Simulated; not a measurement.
# NaYbSe2: relax at fixed volume, PBE +U (Yb: 6.0 eV), ferromagnetic start (computed with an electronic-structure code, plane waves, PAW)

Space group R-3m:H (No. 166). a = 3.974 Å, b = 3.974 Å, c = 21.643 Å, α = 90.00°, β = 90.00°, γ = 120.00°
| atom | site | symmetry | x | y | z |
| --- | --- | --- | --- | --- | --- |
| Na | 3b | -3m | 0.6667 | 0.3333 | 0.8333 |
| Yb | 3a | -3m | 0.0000 | 0.0000 | 0.0000 |
| Se | 6c | 3m | 0.3333 | 0.6667 | 0.9334 |

Command:

```bash
dft run input.yaml --threads 4 --pin off --max-ram 6144MiB --backend cpu --events-out ev --progress --plain --runs-dir out
```

input.yaml:

```yaml
crystal:
  lattice:
    - [1.9871815609, 1.1472998091, 7.2142273703]
    - [-1.9871815609, 1.1472998091, 7.2142273703]
    - [0.0, -2.2945996183, 7.2142273703]
  atoms:
    - { symbol: Na, position: [0.5, 0.5, 0.5] }
    - { symbol: Yb, position: [0.0, 0.0, 0.0], spin: 0.89 }
    - { symbol: Se, position: [0.2667, 0.2667, 0.2667] }
    - { symbol: Se, position: [0.7333, 0.7333, 0.7333] }
basis:
  ecutwfc: 420
  ecutrho_ratio: 4
kpoints:
  mp_grid: { grid: [8, 8, 8] }
hamiltonian:
  xc: pbe
  hubbard: { sites: [{ species: Yb, l: f, u_eff: 6.0 }] }
scf:
  occupations: { method: gaussian, width: 0.05 }
  lower_state_search: "off"
output:
  forces: true
  stress: true
  eigenvalues: true
  populations: true
magnetization:
  spin_polarized: true
relax:
  f_tol: 0.015
  max_steps: 40
  cell: { stress_tol: 0.15, fix: [volume] }
checkpoint:
  read: start.run
  write: ck
  compress: false
  write_wavefunctions: false
  write_every: 100000
```

start.run holds the converged state of an earlier run of the same cell (PBE +U (Yb: 6.0 eV), ferromagnetic start, 8×8×8 mesh).

Output (shortened):

```
Na: projections on atomic orbitals take those of the free atom [He] 2s2 2p6 3s1, of charge +0.00 (hamiltonian.pseudopotentials.projection_atoms); the dataset's partial waves leave at most 1.8e-8 of an orbital's norm unspanned inside its sphere
Yb: projections on atomic orbitals take those of the free atom [Kr 4d10] 4f14 5s2 5p6 5d0 6s2, of charge +0.00 (hamiltonian.pseudopotentials.projection_atoms); the dataset's partial waves leave at most 1.5e-4 of an orbital's norm unspanned inside its sphere
Se: projections on atomic orbitals take those of the free atom [Ar] 3d10 4s2 4p4, of charge +0.00 (hamiltonian.pseudopotentials.projection_atoms); the dataset's partial waves leave at most 2.3e-6 of an orbital's norm unspanned inside its sphere
Engine: dft, x86_64-unknown-linux-gnu
Crystal: 4 atoms, lattice volume = 98.686 Å³
[…]
E sigma→0 (E₀):  -26224.497732 eV
Entropy (-TS):   -0.006586 eV (-1.647 meV/atom)
Fermi energy:    7.726736 eV
--- Forces (eV/Å), atoms counted from 1 ---
  atom   1  Na     0.00000000     0.00000000     0.00000000
  atom   2  Yb     0.00000000     0.00000000    -0.00000000
  atom   3  Se     0.00000000     0.00000000    -0.01449249
  atom   4  Se     0.00000000    -0.00000000     0.01449249
--- Stress (GPa, compression-positive) ---
        1.746588       0.000000      -0.000000
        0.000000       1.746588       0.000000
       -0.000000       0.000000       1.633272
  P = ⅓ Tr σ = 1.7088 GPa (17.088 kbar)
--- Relaxed structure (4 steps of the walk, 4 accepted, 1 SCFs on fresh bases) ---
  F+E_penalty+E_count = -26224.50102479 eV   max|allowed force component| = 1.449e-2 eV/Å   (the final SCF, on the basis selected at the relaxed cell)
  cell:  # Å, volume = 98.6860 Å³
    - [2.0475733137008647, 1.1821670038349905, 6.79494587652465]
    - [-2.0475733137008647, 1.1821670038349905, 6.79494587652465]
    - [-2.72864287885225e-35, -2.364334007717076, 6.794945876516458]
  atoms:
    - { symbol: Na, position: [0.5, 0.5, 0.49999999999999994] }
    - { symbol: Yb, position: [8.015288803567201e-20, 8.015288803567211e-20, 8.015288802876865e-20] }
    - { symbol: Se, position: [0.25624231406889414, 0.25624231406889414, 0.25624231406889414] }
    - { symbol: Se, position: [0.7437576859311057, 0.7437576859311057, 0.7437576859311057] }
--- Löwdin populations: 4 sites ---
  site symbol       q [e]    m [muB]
     0     Na      8.2840     0.0016
     1     Yb     23.7972     0.6436
     2     Se     16.4078     0.0929
     3     Se     16.4078     0.0929
  spilling = 0.001588 (of n_electrons = 65.000000)
```

In short: gap on the mesh zero (metallic on this mesh); pressure 1.7 GPa; largest spin moment of an atom 0.67 μB, counted in the atom's sphere (Löwdin populations divide the density otherwise); final cell a = 7.195 Å, b = 7.195 Å, c = 7.195 Å, α = 33.07°, β = 33.07°, γ = 33.07°.

Time: 51 s on 4 threads of AMD EPYC 7R43 64-Core Processor (Zen 3), with other jobs on the host, peak memory 0.95 GiB, from a saved state.

Caveats: a U of this size tends to overlocalise the f shell of a metal, pnictide, chalcogenide or intermetallic, and against measured cells it swells many of them by about a tenth in volume; filled bands differ between k-points; not tested for a lower state; only parallel moments were run, and the real order may differ; spin–orbit coupling is left out; state of the open shells carried from another run.
